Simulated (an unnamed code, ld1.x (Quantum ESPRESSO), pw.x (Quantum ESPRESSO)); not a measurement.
# From atom to crystal: RRKJ potential for carbon

carbon (C), norm-conserving RRKJ (Kleinman–Bylander form), made with ld1.x (Quantum ESPRESSO) 7.5 (PBE, scalar-relativistic). Core [He], reference 2s2 2p2. Waves: 2s (bound): rc 1.04 bohr; 3d channel at 0.25 Ry: rc 1.95 bohr; 2p (bound): rc 2.15 bohr. Local part: the p channel. Core correction: none. rho0 = 0.01.

Atomic tests: cutoffs needed: 50 Ry and 80 Ry (the cutoffs (Ry, on a coarse ladder) from which the occupation-weighted sum of valence levels, in a spherical-Bessel basis at the reference potential, stays within 10 and 1 mRy of its value at 400 Ry); ghost test: no extra level below or beside the all-electron valence levels (s, d, p, f tested) (spherical-Bessel basis up to 400 Ry, 20 bohr box); largest excitation error: +708 meV (all-electron minus pseudo) for 2s1 2p0, out of 7 test configurations.

Crystal test: fcc C in pw.x 7.5, no spin, 18³ k-points, Fermi–Dirac smearing 0.01 Ry, cutoffs 100/400 Ry. The reference is all-electron LAPW (unnamed code) with the same functional, mesh and smearing; V0 and B0 come from Birch–Murnaghan fits to the pressures at five volumes. Errors are pseudo minus all-electron; Δ is the rms difference of the E(V) curves that follow from these fits, minima aligned, over ±6 % about the mean V0. Mesh and smearing are coarse, so the numbers serve the comparison and aren't converged zero-temperature values; the lattice is a test structure that the element need not adopt.

| V (Å³/atom) | P all-electron (GPa) | P pseudo (GPa) |
| --- | --- | --- |
| 7.083 | 5.44 | 19.66 |
| 7.270 | 1.19 | 14.35 |
| 7.456 | -2.58 | 9.62 |
| 7.642 | -5.94 | 5.39 |
| 7.829 | -8.92 | 1.60 |

All-electron: a0 = 3.083 Å (V0 = 7.33 Å³/atom), B0 = 151.8 GPa.

Pseudopotential: mean pressure error (GPa): +12.29. The pressure does not cross zero within the volumes sampled, so no fit is given. This is a poor potential for the solid.

Problem. At the middle volume, how do free energy and pressure move when the wave cutoff is lowered (ecutrho kept at four times it)?

Solution.

```csv
cutoff (Ry),shift of F (meV/atom),shift of P (GPa)
45,+167.0,-10.67
60,+39.7,-3.12
80,+5.4,-0.56
```

The run at the middle volume (195 k-points, 5 iterations) took about 16 s on one core of a shared host (Neoverse-V1, 32 threads, 247 GiB, load 14).
